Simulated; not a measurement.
# Two states of NiPbF$_{6}$

```xyz
8
Lattice="2.4431 4.2932 -0.1635 -2.7583 4.4752 -0.0530 0.0061 -3.0348 4.7113" Properties=species:S:1:pos:R:3 pbc="T T T"
Pb   -0.2558    2.8397    2.3035
Ni   -0.0363    0.2188    0.0965
F    -0.9480    1.3452    3.5626
F     1.4051    2.7381    3.5516
F    -0.8877    4.5443    3.3856
F     0.8876    4.1103    0.9998
F    -1.7507    3.0745    0.9922
F     0.7328    1.4980    1.1248
```

Level: r2SCAN, with U_eff = 6.68 eV on Ni d (atomic projectors); 500 eV; 5×4×4 (shifted by 0.5, 0, 0.5 steps) mesh; fermi-dirac occupations (width 0.1 eV); the program, fixed geometry.

State A: no moments (no spin polarisation). State B: Ni2 up (collinear spin).

**Question.** Compare the two self-consistent states.

**Answer.** State B is lower by 335.7 meV an atom at zero smearing.

```csv
state,free energy (meV/atom),largest moment in a small sphere (μB),net moment (μB/cell),gap on mesh (eV),pressure (GPa),largest force (eV/Å)
A,335.7,0.00,0.00,1.71,4.0,2.55
B,0.0,1.73,2.00,2.84,5.6,2.63
```

Origin: a strained cell with displaced atoms, so it need not be a known compound. Caveats: an odd or shifted mesh can miss the band edges, so this level's true gap may be smaller; no spin-orbit coupling, which can shift this gap by tenths of an eV; atoms or cell far from equilibrium; gaps of Fe, Co and Ni magnets come out low on these datasets.

Time and hardware: of two timed runs behind this (inputs of 8 atoms), the shorter took 83 s of wall time and the longer 1.9 min, on one thread (processor not recorded). The program was a development build.
